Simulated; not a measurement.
A series in volume ratio on ScIn3

All results are calculated. Plane-wave density functional theory, PAW datasets, Gaussian smearing 0.05 eV: equation of state, the given cell scaled in volume with shape and atoms relaxed at each volume.

The cell before it is scaled or strained (space group Pm-3m, No. 221):
```
ScIn3
1.0
      4.4534     0.0000     0.0000
      0.0000     4.4534     0.0000
      0.0000     0.0000     4.4534
Sc In
1 3
Direct
  0.00000 0.00000 0.00000
  0.00000 0.50000 0.50000
  0.50000 0.50000 0.00000
  0.50000 0.00000 0.50000
```

Settings of every row: paw set soft_2; functional PBEsol; spin treatment none; moment partition spheres; spin axis none; wave cutoff 420 eV; k mesh 8x8x8; symmetry use detected.

Atom hubbard u: 0 on all atoms.

```
row  volume ratio  V (Å³/atom)  pressure (GPa)  energy above given cell (meV per atom)
  1          0.96       21.197           2.956                                    7.75
  2          0.98       21.639               ?                                       ?
  3             1        22.08          -0.004                                       0
  4          1.02       22.522          -1.248                                    1.71
  5          1.04       22.963          -2.383                                    6.72
```

Question: what pressure and energy above given cell should row 2 give?

Worked fit of pressure. Take u = (V_r/V)^(2/3) − 1 with V_r = 22.301 Å³ an atom, which is twice the finite (Eulerian) strain; such expansions in the strain, on which the Birch-Murnaghan equation of state is built, carry the rest volume and the bulk modulus. The shown rows have u = 0.03443, 0.00666, -0.00655, -0.01931. Least squares give pressure = −0.6442 + 95.155 × u + 272.59 × u² GPa; a straight line predicts inner rows, each left out in turn, worse (root mean square 0.12 against 0.016 GPa). The rows lie off it by 0.001, -0.006, 0.008, -0.003 (root mean square 0.0052 GPa). The pressure vanishes at u = 0.0066, or V = 22.08 Å³ an atom, and there the bulk modulus with shape and atoms relaxed is B = −V dP/dV = (2/3)(1 + u) dP/du = 66.3 GPa. The withheld row has u = 0.02029, so the fit gives −0.6442 + 95.155 × (0.02029) + 272.59 × (0.02029)² = 1.399 GPa.

The calculation gave 1.376 GPa. The fit lies 0.023 GPa (1.7 % of the value, 0.43 % of the column's range) above it; its largest miss of a shown row is 0.008 GPa.

Worked fit of energy above given cell. Take u = (V_r/V)^(2/3) − 1 with V_r = 22.301 Å³ an atom, which is twice the finite (Eulerian) strain; such expansions in the strain, on which the Birch-Murnaghan equation of state is built, carry the rest volume and the bulk modulus. The shown rows have u = 0.03443, 0.00666, -0.00655, -0.01931. Least squares give energy above given cell = 0.427 − 132.19 × u + 10018.3 × u² meV per atom; a straight line predicts inner rows, each left out in turn, worse (root mean square 4.4 against 0.026 meV per atom). The rows lie off it by 0.00, 0.01, -0.01, 0.00. Its lowest point lies at u = 0.0066, or V = 22.08 Å³ an atom, and the curvature there gives the bulk modulus with shape and atoms relaxed, B = (4/9)(1 + u)² E″(u)/V = 65.5 GPa. The withheld row has u = 0.02029, so the fit gives 0.427 − 132.19 × (0.02029) + 10018.3 × (0.02029)² = 1.87 meV per atom.

The calculation gave 1.84 meV per atom. The fit lies 0.03 meV per atom (1.6 % of the value, 0.39 % of the column's range) above it; its largest miss of a shown row is 0.01 meV per atom.

Cost: 5 of the runs behind this (PBEsol single point; inputs of 4 atoms) needed 3 to 14 s of wall time each (median 3.4 s), on 4 threads (processor not recorded). Launch command: `dft run input.yaml --threads 4 --pin off --max-ram 4096MiB --backend cpu --events-out ev --progress --plain --runs-dir out`. The program was a development build.
